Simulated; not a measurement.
Computed with DFT PBE, scalar-relativistic, plane waves, PAW. All cells share a 420 eV cutoff and Γ-centred k meshes spaced at most about 0.3 Å⁻¹ (about 0.25 or finer for metals, 2π included). No spin polarisation in the final relaxations.

All energies are static (0 K, no zero-point motion). All come from trial cells, and lower structures may exist.

Task: These unrelaxed guesses for ScSiTe₃ are each relaxed within their symmetry. Order them by the energy at which they end, lowest first.
A.

```xyz
5
Lattice="3.2278 1.8636 3.8937 -3.2278 1.8636 3.8937 0.0000 -3.7272 3.8937" Properties=species:S:1:pos:R:3 pbc="T T T"
Sc    0.0000    0.0000    1.3808
Si    0.0000    0.0000    5.9772
Te    1.4669   -0.8469    8.2891
Te    0.0000    1.6938    8.2891
Te   -1.4669   -0.8469    8.2891
```

B.

```xyz
5
Lattice="5.3030 0.0000 0.0000 0.0000 5.3030 0.0000 0.0000 0.0000 5.3030" Properties=species:S:1:pos:R:3 pbc="T T T"
Sc    2.6515    2.6515    2.6515
Si    0.0000    0.0000    0.0000
Te    2.6515    0.0000    2.6515
Te    0.0000    2.6515    2.6515
Te    2.6515    2.6515    0.0000
```

C.

```xyz
5
Lattice="5.0326 0.0000 0.0000 0.0000 5.0326 0.0000 0.0000 0.0000 5.0326" Properties=species:S:1:pos:R:3 pbc="T T T"
Sc    0.0000    0.0000    0.0000
Si    2.5163    2.5163    2.5163
Te    0.0000    2.5163    2.5163
Te    2.5163    0.0000    2.5163
Te    2.5163    2.5163    0.0000
```

D.

```xyz
5
Lattice="4.6929 0.0000 0.0000 0.0000 4.6929 0.0000 0.0000 0.0000 6.1786" Properties=species:S:1:pos:R:3 pbc="T T T"
Sc    2.3465    2.3465    4.2954
Si    0.0000    0.0000    6.0138
Te    2.3465    0.0000    1.2065
Te    0.0000    2.3465    1.2065
Te    0.0000    0.0000    3.3927
```

Result: D (ends in P4mm, 0 meV/atom), A (ends in R3m, 152 meV/atom), C (ends in Pm-3m, cubic perovskite type, 0.30 eV/atom), B (ends in Pm-3m, cubic perovskite type, 0.40 eV/atom).

Weakly bound directions are ill-defined at this level, which has no dispersion term (P4mm), and this can change margins and order among such cells. These runs have no spin–orbit coupling, which can matter for Te. Cells relaxed within their symmetry can be saddle points. Some candidate types were left out of the draw beforehand, so a known form may be missing.

Run times: 4 of the runs behind this (PBE cell relaxation; inputs of 5 atoms) took 35 s to 4.4 min of wall time each, on one thread of Arm Neoverse V2. Launch command: `dft run input.yaml --threads 1 --pin off --max-ram 2560MiB --backend cpu --events-out ev --progress --plain --runs-dir out`. The hosts were shared, so the times are rough. The program was a development build.
